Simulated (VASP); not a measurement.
Set up this calculation in VASP 6.6.1, as the native input.

* Task: single point
* Functional: PBE
* Potentials or basis: VASP PAW PBE potentials, release 64 (Na_pv, Cl)
* Cutoff: 520 eV
* k mesh: 6 × 6 × 4
* Occupations: gaussian, width 0.02 eV
* Spin: no spin polarisation
* Dipole correction: no
* Further INCAR settings: ALGO = Normal; EDIFF = 1e-06; NBANDS = 22

The structure of NaCl lies in POSCAR:

```
NaCl
1.0
    4.7850375441      0.0000000000      0.0000000000
   -2.3925187720      4.1439640712      0.0000000000
    0.0000000000      0.0000000000      5.6564990594
Na Cl
2 2
Direct
    0.3333333333      0.6666666667      0.9375150045
    0.6666666667      0.3333333333      0.4375150045
    0.3333333333      0.6666666667      0.4374849955
    0.6666666667      0.3333333333      0.9374849955
```

The cell was built by a generator and needn't be a form met in nature.

The cell isn't the ideal one: species swapped into the LiI type (P6_3mc, No. 186).

These files were run (other wordings do the same):

INCAR

```
PREC     = Accurate       # precision mode
ENCUT    = 520            # plane-wave cutoff, eV
EDIFF    = 1E-6           # SCF threshold, eV
ISMEAR   = 0              # smearing method
SIGMA    = 0.02           # smearing width, eV
LREAL    = F              # projectors in reciprocal space
LASPH    = T              # aspherical terms in the spheres
NELM     = 100            # most SCF steps
ALGO     = Normal         # electronic algorithm
ISIF     = 2              # what is computed and relaxed
LWAVE    = F              # write WAVECAR
LCHARG   = F              # write CHGCAR
GGA      = PE             # functional
NBANDS   = 22             # bands
```

KPOINTS

```
Automatic mesh
0
Gamma
  6 6 4
```

Potentials or basis: VASP PAW PBE potentials, release 64 (Na_pv, Cl).

Run with:

```sh
$ cat potpaw_PBE.64/Na_pv/POTCAR potpaw_PBE.64/Cl/POTCAR > POTCAR
$ mpirun -np 1 vasp_std > vasp.out
```

It gave:

The pressure is -0.1 GPa. The band gap on the k mesh is 4.74 eV, direct.

Wall time 18 s on 1 thread of Intel(R) Xeon(R) 6975P-C (Granite Rapids), with other jobs on the host, peak memory 0.22 GiB.
